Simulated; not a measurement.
What DFT gives for ScSeF

```xyz
12
Lattice="5.7979 0.0000 0.0000 0.0000 5.7755 0.0000 -0.9922 0.0000 5.8046" Properties=species:S:1:pos:R:3 pbc="T T T"
Sc    1.5740    0.1533    1.2338
Sc    3.7278    3.0410    1.6685
Sc    3.2317    5.6222    4.5709
Sc    1.0779    2.7345    4.1361
F     2.1596    4.3495    2.8318
F     3.1422    1.4618    0.0705
F     2.6461    1.4260    2.9728
F     1.6635    4.3137    5.7342
Se   -0.0139    1.8740    1.9883
Se    5.3157    4.7618    0.9141
Se    4.8196    3.9015    3.8164
Se   -0.5100    1.0137    4.8906
```

Level: r2SCAN, no spin polarisation; 500 eV; 5×5×5 Γ-centred mesh; methfessel-paxton occupations (width 0.0942 eV); the program, fixed geometry.

What do density and ELF say about some of the short contacts?

Sc–F at 2.32 Å: least valence density 0.24 e/Å³ and ELF 0.06 there. Sc–Se at 2.39 Å: least valence density 0.53 e/Å³ and ELF 0.30 there. Both are smooth PAW fields, read partly inside the augmentation spheres.

Where is the largest force?

The largest is on Se9 (and as large on other atoms): 1.86 eV/Å, components (1.75, -0.63, -0.06). It makes 166° with the line to a nearest neighbour, Sc2 at 2.39 Å, pointing away from it.

Is the cell too large or too small?

The pressure is 13.4 GPa (compression positive), so with the atoms held at these fractions the cell would first expand; the forces are large, so a full relaxation may end otherwise. The principal stresses 12.0, 13.9, 14.4 GPa differ, so its shape would change too.

Is there a gap?

It is a metal on this mesh, though the bands barely overlap, with about 1.2 states/eV a cell as the mean within 0.25 eV of the Fermi level, mostly Sc d (75 %) and Se p (18 %).

How is the charge shared?

Bader charges in e: Sc +1.80, Se -0.93, F -0.87. In the mean Sc gives up most and Se takes most.

Origin: a known structure type with other elements, at an estimated volume, so it need not be a known compound. Caveats: atoms or cell far from equilibrium.

Cost: the run behind this (12 atoms in its input) took 4.8 min of wall time on one thread (processor not recorded). The program was a development build.
